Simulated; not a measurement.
Relaxing chromium (fcc)

These are results of DFT, r2SCAN, plane waves (500 eV) with PAW, scalar-relativistic, not measurements. The PAW files were generated under PBE, with cores re-solved for the functional.

k-point mesh 12×12×9, Fermi-Dirac smearing 0.05 eV, starting moments 1.50, -1.50 μB. Cell and atoms relax.

Starting structure:

```yaml
crystal:
  lattice:
    - [2.56926, 0.00000, 0.00000]
    - [0.00000, 2.56926, 0.00000]
    - [0.00000, 0.00000, 3.63349]
  atoms:
    - { symbol: Cr, position: [0.00000, 0.00000, 0.00000] }
    - { symbol: Cr, position: [0.50000, 0.50000, 0.50000] }
```

Problem. The pressure at the start is 24.4 GPa. By how much does the volume change?

Solution. From 11.99 to 12.98 Å³ per atom, 8.3 %. The final cell has a = 2.961 Å.

The cell has left the fcc structure type; it ends in Im-3m.

Problem. How much energy does the relaxation gain?

Solution. 633.7 meV per atom.

Path of the relaxation (the plane waves are chosen anew near the end, which can shift the energy a little):

```
step  E − E(final) (meV/atom)  V (Å³/atom)  P (GPa)  max force (eV/Å)
   0                   633.67       11.993    24.39             0.000
   1                   385.44       12.871    13.27             0.000
   2                   191.49       13.449     2.40             0.000
   3                    72.57       13.383    -0.99             0.000
   4                     7.72       12.994    -0.07             0.000
   5                     3.99       12.803     1.44             0.000
   6                     2.67       12.905     0.53             0.000
   7                     2.57       12.967     0.01             0.000
   8                     0.02       12.967     0.13             0.000
   9                     0.01       12.975     0.07             0.000
  10                     0.01       12.977     0.05             0.000
  11                     0.01       12.983     0.00             0.000
  12                     0.00       12.983     0.00             0.000
```

Problem. Which magnetic state does it end in?

Solution. antiferromagnetic, largest moment 2.51 μB in the atomic sphere; moments 2.51, -2.51 μB.

Cost: the r2SCAN relaxation behind this (2 atoms in its input) took 5.9 min (wall time) on one thread of Intel Xeon Platinum 8259CL (Skylake/Cascade Lake). Launch command: `dft run input.yaml --threads 1 --pin off --max-ram 3584MiB --backend cpu --events-out ev --progress --plain --runs-dir out`. The host was shared with other jobs. The program was a development build.
